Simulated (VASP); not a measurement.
# TePb (Fm-3m) in VASP: notebook

Aim: see how the results for TePb move with the level of theory and the settings. Levels: PBE+D3(BJ), PBE. Tasks: single point, relaxation of cell and atoms.

Program: VASP 6.6.1. These are calculated values, not measurements. Logs are shortened: lines on timing, memory, paths and dates and some standing lists are left out, and cuts for length are marked.

**Experimental background.**

From a printed reference work, monograph, for a bulk crystal of TePb at 4.2 K: band gap 0.19 eV (direct).

The results are compared with them further down.

## 1. The cell of the first run

The structure is cubic, space group Fm-3m (No. 225). Conventional cell: a = 6.506 Å, b = 6.506 Å, c = 6.506 Å, α = 90.00°, β = 90.00°, γ = 90.00°. Within 4.3 Å of Te (site symmetry m-3m) lie 6 Pb at 3.25 Å. Pb (site symmetry m-3m) has 6 Te at 3.25 Å within 4.3 Å.

## 2. Single point, PBE+D3(BJ)

INCAR reads:

```
PREC     = Accurate       # precision mode
ENCUT    = 500            # plane-wave cutoff, eV
EDIFF    = 1E-6           # SCF threshold, eV
ISMEAR   = -4             # smearing method
SIGMA    = 0.02           # smearing width, eV
LREAL    = F              # projectors in reciprocal space
LASPH    = T              # aspherical terms in the spheres
NELM     = 120            # most SCF steps
ALGO     = Normal         # electronic algorithm
ISIF     = 2              # what is computed and relaxed
LWAVE    = F              # write WAVECAR
LCHARG   = T              # write CHGCAR
GGA      = PE             # functional
IVDW     = 12             # dispersion correction
LELF     = T              # ELF
LVHAR    = T            
NBANDS   = 17             # bands
GGA_COMPAT= F
```

KPOINTS reads:

```
regular mesh
0
Gamma
  8 8 8
```

POSCAR reads:

```
TePb
1.0
    0.0000000000      3.2528560252      3.2528560252
    3.2528560252      0.0000000000      3.2528560252
    3.2528560252      3.2528560252      0.0000000000
Te Pb
1 1
Direct
    0.5000000000      0.5000000000      0.5000000000
    0.0000000000      0.0000000000      0.0000000000
```

Potentials or basis: VASP PAW PBE potentials, release 64 (Te, Pb_d).

Launch:

```bash
$ cat potpaw_PBE.64/Te/POTCAR potpaw_PBE.64/Pb_d/POTCAR > POTCAR
$ mpirun -np 1 vasp_std > vasp.out
```

OUTCAR:

```text
PREC = Accurate
   ENCUT = 500
   EDIFF = 1E-6
   ISMEAR = -4
   LREAL = F
   LASPH = T
   NELM = 120
   ISIF = 2
   GGA = PE
   IVDW = 12
 IVDW          = 12

 ion  position               nearest neighbor table
   1  0.500  0.500  0.500-   2 3.25   2 3.25   2 3.25   2 3.25   2 3.25   2 3.25
   2  0.000  0.000  0.000-   1 3.25   1 3.25   1 3.25   1 3.25   1 3.25   1 3.25

  LATTYP: Found a face centered cubic cell.
 ALAT       =     6.5057120504

  Lattice vectors:

 A1 = (   0.0000000000,   3.2528560252,   3.2528560252)
 A2 = (   3.2528560252,   0.0000000000,   3.2528560252)
 A3 = (   3.2528560252,   3.2528560252,   0.0000000000)

Analysis of symmetry for initial positions (statically):
=====================================================================
 Subroutine PRICEL returns:
 Original cell was already a primitive cell.

 Routine SETGRP: Setting up the symmetry group for a
 face centered cubic supercell.

 Subroutine GETGRP returns: Found 48 space group operations
 (whereof 48 operations were pure point group operations)
 out of a pool of 48 trial point group operations.

The static configuration has the point symmetry O_h .

Analysis of symmetry for dynamics (positions and initial velocities):
=====================================================================
 Subroutine PRICEL returns:
 Original cell was already a primitive cell.

 Routine SETGRP: Setting up the symmetry group for a
 face centered cubic supercell.

 Subroutine GETGRP returns: Found 48 space group operations
 (whereof 48 operations were pure point group operations)
 out of a pool of 48 trial point group operations.

The dynamic configuration has the point symmetry O_h .

 Subroutine INISYM returns: Found 48 space group operations
 (whereof 48 operations are pure point group operations),
 and found     1 'primitive' translations

----------------------------------------------------------------------------------------

                                     Primitive cell

  volume of cell :      68.8374

  direct lattice vectors                    reciprocal lattice vectors
     0.000000000  3.252856025  3.252856025    -0.153711076  0.153711076  0.153711076
     3.252856025  0.000000000  3.252856025     0.153711076 -0.153711076  0.153711076
     3.252856025  3.252856025  0.000000000     0.153711076  0.153711076 -0.153711076

  length of vectors
     4.600233107  4.600233107  4.600233107     0.266235393  0.266235393  0.266235393

  position of ions in fractional coordinates (direct lattice)
     0.500000000  0.500000000  0.500000000
     0.000000000  0.000000000  0.000000000

  ion indices of the primitive-cell ions
   primitive index   ion index
                 1           1
                 2           2

----------------------------------------------------------------------------------------

 KPOINTS: regular mesh

Automatic generation of k-mesh.
 Grid dimensions read from file:
 generate k-points for:    8    8    8

 Generating k-lattice:

  Cartesian coordinates                     Fractional coordinates (reciprocal lattice)
    -0.019213885  0.019213885  0.019213885     0.125000000  0.000000000  0.000000000
     0.019213885 -0.019213885  0.019213885     0.000000000  0.125000000  0.000000000
     0.019213885  0.019213885 -0.019213885     0.000000000  0.000000000  0.125000000

  Length of vectors
     0.033279424  0.033279424  0.033279424

  Shift w.r.t. Gamma in fractional coordinates (k-lattice)
     0.000000000  0.000000000  0.000000000

 TETIRR: Found     76 inequivalent tetrahedra from     3072

 Subroutine IBZKPT returns following result:
 ===========================================

 Found     29 irreducible k-points:

 Following reciprocal coordinates:
            Coordinates               Weight
  0.000000  0.000000  0.000000      1.000000
  0.125000  0.000000  0.000000      8.000000
  0.250000  0.000000  0.000000      8.000000
  0.375000  0.000000  0.000000      8.000000
  0.500000  0.000000  0.000000      4.000000
  0.125000  0.125000  0.000000      6.000000
[... 16 lines left out ...]
  0.500000  0.250000  0.125000     48.000000
 -0.375000  0.250000  0.125000     24.000000
 [... further k-points ...]
   k-points           NKPTS =     29   k-points in BZ     NKDIM =     29   number of bands    NBANDS=     17
   number of dos      NEDOS =    301   number of ions     NIONS =      2
   total plane-waves  NPLWV =  46656
   dimension x,y,z NGX =    36 NGY =   36 NGZ =   36
   dimension x,y,z NGXF=    72 NGYF=   72 NGZF=   72
   ions per type =               1   1
   NGX,Y,Z   is equivalent  to a cutoff of  13.01, 13.01, 13.01 a.u.
   NGXF,Y,Z  is equivalent  to a cutoff of  26.02, 26.02, 26.02 a.u.
 SYSTEM =  unknown system
   PREC   = accura    normal or accurate (medium, high low for compatibility)
   ISTART =      0    job   : 0-new  1-cont  2-samecut
   ICHARG =      2    charge: 1-file 2-atom 10-const
   ISPIN  =      1    spin polarized calculation?
   LNONCOLLINEAR =      F non collinear calculations
   LSORBIT =      F    spin-orbit coupling
   LASPH  =      T    aspherical Exc in radial PAW
   ENCUT  =  500.0 eV  36.75 Ry    6.06 a.u.   8.39  8.39  8.39*2*pi/ulx,y,z
   NELM   =    120;   NELMIN=  2; NELMDL= -5     # of ELM steps
   EDIFF  = 0.1E-05   stopping-criterion for ELM
   LREAL  =      F    real-space projection
   EDIFFG = 0.1E-04   stopping-criterion for IOM
   NSW    =      0    number of steps for IOM
   IBRION =     -1    ionic relax: 0-MD 1-quasi-New 2-CG
   NFREE  =      0    steps in history (QN), initial steepest desc. (CG)
   ISIF   =      2    stress and relaxation
   ISYM   =      2    0-nonsym 1-usesym 2-fastsym
   POTIM  = 0.5000    time-step for ionic-motion
   TEBEG  =    0.0;   TEEND  =   0.0 temperature during run
   PSTRESS=    0.0 pullay stress
   NELECT =      20.0000    total number of electrons
   NUPDOWN=      -1.0000    fix difference up-down
   EMIN   =  10.00;   EMAX   =-10.00  energy-range for DOS
   EFERMI =   0.00;   METHOD = LEGACY
   ISMEAR =    -4;   SIGMA  =   0.02  broadening in eV -4-tet -1-fermi 0-gaus
   EFERMI_NEDOS =   21; number of points for ismear=-14 and -15
   IALGO  =     38    algorithm
   IMIX   =      4    mixing-type and parameters
     AMIX     =   0.40;   BMIX     =  1.00
     AMIX_MAG =   1.60;   BMIX_MAG =  1.00
  volume/ion in A,a.u.               =      34.42       232.27
  Fermi-wavevector in a.u.,A,eV,Ry     =   1.084285  2.049001 15.996006  1.175673
  Thomas-Fermi vector in A             =   2.220371
   LORBIT       =      0    0 simple, 1 ext, 2 COOP (PROOUT), +10 PAW based schemes
   GGA     = PE    functional components
   LHFCALC =     F    Hartree Fock is set to
   AEXX    =    0.0000 exact exchange contribution
   IVDW    =    12    specifies the selected vdW correction
   LEPSILON=     F    determine dielectric tensor
   LRPA    =     F    only Hartree local field effects (RPA)
 non-spin polarized calculation
 Fermi weights with tetrahedron method witout Bloechl corrections
  energy-cutoff  :      500.00
  volume of cell :       68.84
 maximum number of plane-waves:      1807
 NGX is ok and might be reduce to    36

 number of electron      20.0000003 magnetization

 Free energy of the ion-electron system (eV)
  ---------------------------------------------------
  ext. energy  EPLUGINS =         0.00000000
  ---------------------------------------------------
  free energy    TOTEN  =        -7.51555792 eV

  energy without entropy =       -7.51555792  energy(sigma->0) =       -7.51555792

 E-fermi :   5.4031     XC(G=0):  -9.2095

 val. band max:        5.3623021287   @ k =   0.5000   0.0000   0.0000
 cond. band min:       6.1394819251   @ k =   0.5000   0.0000   0.0000
 fundamental gap:      0.7771797964
 Fermi energy:         5.4031416053

 k-point     1 :       0.0000    0.0000    0.0000
  band No.  band energies     occupation
      1     -11.3235      2.00000
      2     -11.3235      2.00000
      3     -11.3159      2.00000
      4     -11.3159      2.00000
      5     -11.3159      2.00000
      6      -6.4870      2.00000
[... 9 lines left out ...]
     16      11.2084      0.00000
     17      12.8047      0.00000

 k-point     2 :       0.1250    0.0000    0.0000
  band No.  band energies     occupation
      1     -11.3252      2.00000
      2     -11.3252      2.00000
      3     -11.3155      2.00000
      4     -11.3139      2.00000
      5     -11.3139      2.00000
      6      -6.3569      2.00000
[... 9 lines left out ...]
     16      11.4967      0.00000
     17      13.7776      0.00000

 k-point     3 :       0.2500    0.0000    0.0000
  band No.  band energies     occupation
      1     -11.3299      2.00000
      2     -11.3299      2.00000
      3     -11.3146      2.00000
      4     -11.3082      2.00000
      5     -11.3082      2.00000
      6      -5.9833      2.00000
[... 9 lines left out ...]
     16      12.2831      0.00000
     17      15.5800      0.00000

 k-point     4 :       0.3750    0.0000    0.0000
  band No.  band energies     occupation
      1     -11.3349      2.00000
      2     -11.3349      2.00000
      3     -11.3138      2.00000
      4     -11.3023      2.00000
      5     -11.3023      2.00000
      6      -5.4487      2.00000
[... 9 lines left out ...]
     16      13.4877      0.00000
     17      15.9928      0.00000
[... 343 lines left out ...]
      1     -11.3430      2.00000
      2     -11.3245      2.00000
      3     -11.3168      2.00000
      4     -11.3046      2.00000
      5     -11.3033      2.00000
      6      -5.6764      2.00000
[... 9 lines left out ...]
     16      13.9969      0.00000
     17      14.3529      0.00000

 k-point    23 :       0.5000    0.2500    0.1250
  band No.  band energies     occupation
      1     -11.3479      2.00000
      2     -11.3284      2.00000
      3     -11.3134      2.00000
      4     -11.3032      2.00000
      5     -11.2995      2.00000
      6      -5.2041      2.00000
[... 9 lines left out ...]
     16      14.2867      0.00000
     17      15.3619      0.00000

 k-point    24 :      -0.3750    0.2500    0.1250
  band No.  band energies     occupation
      1     -11.3494      2.00000
      2     -11.3305      2.00000
      3     -11.3100      2.00000
      4     -11.3049      2.00000
      5     -11.2975      2.00000
      6      -4.9253      2.00000
[... 9 lines left out ...]
     16      15.1580      0.00000
     17      15.4542      0.00000

 [... further k-points ...]

------------------------ aborting loop because EDIFF is reached ----------------------------------------

 Edisp (eV)   -0.78802

 E8    (eV) :    -0.3818

  FORCE on cell =-STRESS in cart. coord.  units (eV):
  Direction    XX          YY          ZZ          XY          YZ          ZX
  --------------------------------------------------------------------------------------
  -------------------------------------------------------------------------------------
  Total      -0.31665    -0.31665    -0.31665    -0.00000     0.00000     0.00000
  in kB      -7.37001    -7.37001    -7.37001    -0.00000     0.00000     0.00000
  external pressure =       -7.37 kB  Pullay stress =        0.00 kB

 VOLUME and BASIS-vectors are now :
 -----------------------------------------------------------------------------
  energy-cutoff  :      500.00
  volume of cell :       68.84
      direct lattice vectors                 reciprocal lattice vectors
     0.000000000  3.252856025  3.252856025    -0.153711076  0.153711076  0.153711076
     3.252856025  0.000000000  3.252856025     0.153711076 -0.153711076  0.153711076
     3.252856025  3.252856025  0.000000000     0.153711076  0.153711076 -0.153711076

 POSITION                                       TOTAL-FORCE (eV/Angst)
 -----------------------------------------------------------------------------------
      3.25286      3.25286      3.25286        -0.000000      0.000000     -0.000000
      0.00000      0.00000      0.00000         0.000000     -0.000000      0.000000
 -----------------------------------------------------------------------------------
    total drift:                               -0.000000      0.000000      0.000000

  FREE ENERGIE OF THE ION-ELECTRON SYSTEM (eV)
  ---------------------------------------------------
  free  energy   TOTEN  =        -8.3035828646 eV

  energy  without entropy=       -8.3035828646  energy(sigma->0) =       -8.30358286
```

It took 56 s on 1 thread of Intel Xeon 8481C, shared host; peak memory 0.22 GiB.

What came out:

| Item | Value |
| --- | --- |
| Free energy | -8.3036 eV |
| Pressure | -0.7 GPa |
| Band gap on the k mesh | 0.78 eV |
| Dispersion energy per atom | -0.394 eV |

Levels at points of the mesh, in eV from the valence-band top:
```tsv
k point	band 8	band 9	band 10	band 11	band 12	band 13
(0.00, 0.00, 0.00)	-1.27	-1.27	-1.27	4.06	4.06	4.06
(0.50, 0.00, 0.00)	-0.82	-0.82	0.00	0.78	1.33	1.33
(0.50, 0.50, 0.00)	-4.34	-2.68	-2.68	3.38	5.41	5.41
```

Caveat: spin-orbit coupling is left out, which moves the levels of the heavy elements.

## 3. Relaxation of cell and atoms, PBE

This run uses another cell than the first one, of 35.48 Å³/atom.

INCAR reads:

```
SYSTEM = TePb
PREC = Accurate
ENCUT = 500
EDIFF = 1E-7
ISMEAR = 0
SIGMA = 0.01
LREAL = .False.
LASPH = .True.
NELM = 120
ALGO = Normal
ISIF = 3
LWAVE = .False.
LCHARG = .False.
GGA = PE
IBRION = 2
NSW = 80
EDIFFG = -0.001
GGA_COMPAT = .False.
NELMIN = 4
```

KPOINTS reads:

```
regular mesh
0
Gamma
  8 8 8
  0 0 0
```

POSCAR reads:

```
TePb
1.0
    0.0000000000      3.2860507261      3.2860507261
    3.2860507261      0.0000000000      3.2860507261
    3.2860507261      3.2860507261      0.0000000000
Te Pb
1 1
Direct
    0.5000000000      0.5000000000      0.5000000000
    0.0000000000      0.0000000000      0.0000000000
```

Potentials or basis: VASP PAW PBE potentials, release 64 (Te, Pb_d).

Launch:

```bash
$ cat potpaw_PBE.64/Te/POTCAR potpaw_PBE.64/Pb_d/POTCAR > POTCAR
$ mpirun -np 1 vasp_std > vasp.out
```

Run time: 97 s. Hardware: 1 thread of Intel Xeon (Emerald Rapids), shared host; peak memory 0.23 GiB.

The run converged. Its results:

* Free energy: -7.5231 eV
* Relaxed volume: 35.41 Å³/atom
* Relaxed cell: a = 4.644 Å, b = 4.644 Å, c = 4.644 Å, α = 60.00°, β = 60.00°, γ = 60.00°
* Space group after relaxing (to 0.1 Å): Fm-3m (No. 225)
* Energy gained by relaxing: 0.0 meV/atom
* Ionic steps: 3
* Pressure after relaxing: 0.0 GPa
* Band gap on the k mesh: 0.83 eV

Final structure:
```
Te Pb
1.0
     0.00000    3.28371    3.28371
     3.28371    0.00000    3.28371
     3.28371    3.28371    0.00000
Te Pb
1 1
Direct
  0.50000 0.50000 0.50000
  0.00000 0.00000 0.00000
```

Levels at points of the mesh, in eV from the valence-band top:
```
           k point  band 8  band 9  band 10  band 11  band 12  band 13
(0.00, 0.00, 0.00)   -1.16   -1.16    -1.16     4.03     4.03     4.03
(0.50, 0.00, 0.00)   -0.73   -0.73     0.00     0.83     1.39     1.39
(0.50, 0.50, 0.00)   -4.12   -2.52    -2.52     3.51     5.31     5.31
```

Caveat: spin-orbit coupling is left out, which moves the levels of the heavy elements.

(Continued in part 2 of 2.)
